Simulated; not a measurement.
LaF3: energy above given cell and pressure against volume ratio

All results are calculated. Plane-wave density functional theory, PAW datasets, Gaussian smearing 0.05 eV: equation of state, the given zero-pressure cell scaled in volume with shape and atoms relaxed.

The cell before it is scaled or strained (space group P6_3/mmc, No. 194):
```
cell vectors (Å)
   4.1292     0.0000     0.0000
  -2.0646     3.5759     0.0000
   0.0000     0.0000     7.2867
atoms (fractions of the cell vectors)
La  0.33330  0.66670  0.25000
La  0.66670  0.33330  0.75000
F   0.00000  0.00000  0.25000
F   0.00000  0.00000  0.75000
F   0.33330  0.66670  0.92020
F   0.66670  0.33330  0.42020
F   0.66670  0.33330  0.07980
F   0.33330  0.66670  0.57980
```

Settings of every row: functional PBEsol; exact exchange fraction 0; fraction rule fixed; exchange screening 0 Å⁻¹; dispersion none; spin treatment none; moment partition spheres; spin axis none; wave cutoff 420 eV; k mesh 6x6x4.

Atom hubbard u: 0 on all atoms.

Limits: no spin-orbit coupling, which matters for these elements.

```
row  volume ratio  V (Å³/atom)  energy above given cell (meV per atom)  pressure (GPa)
  1          0.96       12.911                                    8.86            5.48
  2          0.98        13.18                                    2.12            2.59
  3             1       13.449                                       0            0.02
  4          1.02       13.718                                       ?               ?
  5          1.04       13.987                                    7.52           -4.33
```

Question: what energy above given cell and pressure should row 4 give?

Worked fit of energy above given cell. Take u = (V_r/V)^(2/3) − 1 with V_r = 13.314 Å³ an atom, which is twice the finite (Eulerian) strain; such expansions in the strain, on which the Birch-Murnaghan equation of state is built, carry the rest volume and the bulk modulus. The shown rows have u = 0.0207, 0.00677, -0.0067, -0.03234. Least squares give energy above given cell = 0.529 + 160.64 × u + 11655.7 × u² meV per atom; a straight line predicts inner rows, each left out in turn, worse (root mean square 5.1 against 0.062 meV per atom). The rows lie off it by 0.01, -0.03, 0.02, 0.00. Its lowest point lies at u = -0.0069, or V = 13.45 Å³ an atom, and the curvature there gives the bulk modulus with shape and atoms relaxed, B = (4/9)(1 + u)² E″(u)/V = 122 GPa. The withheld row has u = -0.01973, so the fit gives 0.529 + 160.64 × (-0.01973) + 11655.7 × (-0.01973)² = 1.90 meV per atom.

The calculation gave 1.92 meV per atom. The fit lies 0.02 meV per atom (1 % of the value, 0.23 % of the column's range) below it; its largest miss of a shown row is 0.03 meV per atom.

Worked fit of pressure. Take u = (V_r/V)^(2/3) − 1 with V_r = 13.314 Å³ an atom, which is twice the finite (Eulerian) strain; such expansions in the strain, on which the Birch-Murnaghan equation of state is built, carry the rest volume and the bulk modulus. The shown rows have u = 0.0207, 0.00677, -0.0067, -0.03234. Least squares give pressure = 1.273 + 191.46 × u + 563.5 × u² GPa; a straight line predicts inner rows, each left out in turn, worse (root mean square 0.25 against 0.011 GPa). The rows lie off it by 0.00, -0.01, 0.00, 0.00. The pressure vanishes at u = -0.0068, or V = 13.45 Å³ an atom, and there the bulk modulus with shape and atoms relaxed is B = −V dP/dV = (2/3)(1 + u) dP/du = 122 GPa. The withheld row has u = -0.01973, so the fit gives 1.273 + 191.46 × (-0.01973) + 563.5 × (-0.01973)² = -2.29 GPa.

The calculation gave -2.29 GPa. The fit meets it to the printed digit.

Time and hardware: 5 of the runs behind this (PBEsol fixed-volume relaxation; inputs of 8 atoms) took 1.7 to 3.3 s of wall time each (median 3.1 s), on 8 threads of Arm Neoverse V2. Launch command: `dft run input.yaml --threads 8 --pin off --max-ram 12288MiB --backend cpu --events-out ev --progress --plain --runs-dir out`. The hosts were shared with other jobs. The program was a development build.
